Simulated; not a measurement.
The cell is TlI, h-MgO type; cell and atoms were relaxed with r2SCAN. It is hexagonal, P6_3/mmc (No. 194); a = 5.986 Å, c = 7.031 Å in the conventional setting, 54.54 Å³ an atom. Tl is surrounded by 5 I at 3.46–3.52 Å; I is surrounded by 5 Tl at 3.46–3.52 Å.

```cif
data_structure
_symmetry_space_group_name_H-M 'P6_3/mmc'
_symmetry_Int_Tables_number 194
_cell_length_a 5.9860
_cell_length_b 5.9860
_cell_length_c 7.0308
_cell_angle_alpha 90.000
_cell_angle_beta 90.000
_cell_angle_gamma 120.000
_cell_volume 218.18
loop_
_atom_site_label
_atom_site_type_symbol
_atom_site_symmetry_multiplicity
_atom_site_Wyckoff_symbol
_atom_site_fract_x
_atom_site_fract_y
_atom_site_fract_z
_atom_site_occupancy
Tl1 Tl 2 c 0.33333 0.66667 0.25000 1
I1 I 2 d 0.66667 0.33333 0.25000 1
```

3 runs of a PAW code on this cell differ in the functional (and in the settings that go with it). Levels are in eV from each run's valence top; v1 is the last filled band, c1 the first empty one.

Run A, mean stress -1.6 GPa (compression positive):
```
point     v2     v1    c1    c2
    Γ  -1.10  -1.10  3.29  3.29
    M  -0.95  -0.39  3.54  3.59
    K  -0.34  -0.34  3.50  3.50
    A  -0.60  -0.60  3.33  3.33
    L  -0.22  -0.22  2.71  2.71
    H   0.00   0.00  2.63  2.63
```

Run B, mean stress 0.0 GPa (compression positive):
```
point     v2     v1    c1    c2
    Γ  -1.20  -1.20  3.78  3.78
    M  -0.94  -0.42  4.01  4.16
    K  -0.37  -0.37  4.08  4.08
    A  -0.63  -0.63  3.87  3.87
    L  -0.21  -0.21  3.27  3.27
    H   0.00   0.00  3.22  3.22
```

Run C, mean stress +0.3 GPa (compression positive):
```
point     v2     v1    c1    c2
    Γ  -1.13  -1.13  3.42  3.42
    M  -0.93  -0.40  3.68  3.74
    K  -0.36  -0.36  3.65  3.65
    A  -0.60  -0.60  3.48  3.48
    L  -0.21  -0.21  2.88  2.88
    H   0.00   0.00  2.81  2.81
```

Question: Match the runs to LDA, PBE, r2SCAN.

Answer: A is LDA, B is r2SCAN, C is PBE. In order of the gap: LDA 2.63, PBE 2.81, r2SCAN 3.22 eV.

No spin polarisation and no zero-point or thermal motion; the cell was built from a prototype and may be hypothetical.

Spin-orbit coupling is left out; in compounds of Pb, Bi, Tl or Hg it can lower a gap by up to about 1 eV, split its edges or invert the bands.

Wall times with 4 atoms in the input: LDA single point, 9.7 s; PBE band structure, 30 s; r2SCAN single point, 34 s; r2SCAN relaxation, 90 s; PBE relaxation, 99 s. They ran on 2 threads (processor not recorded). Each time covers all that its run computed. The program was a development build.
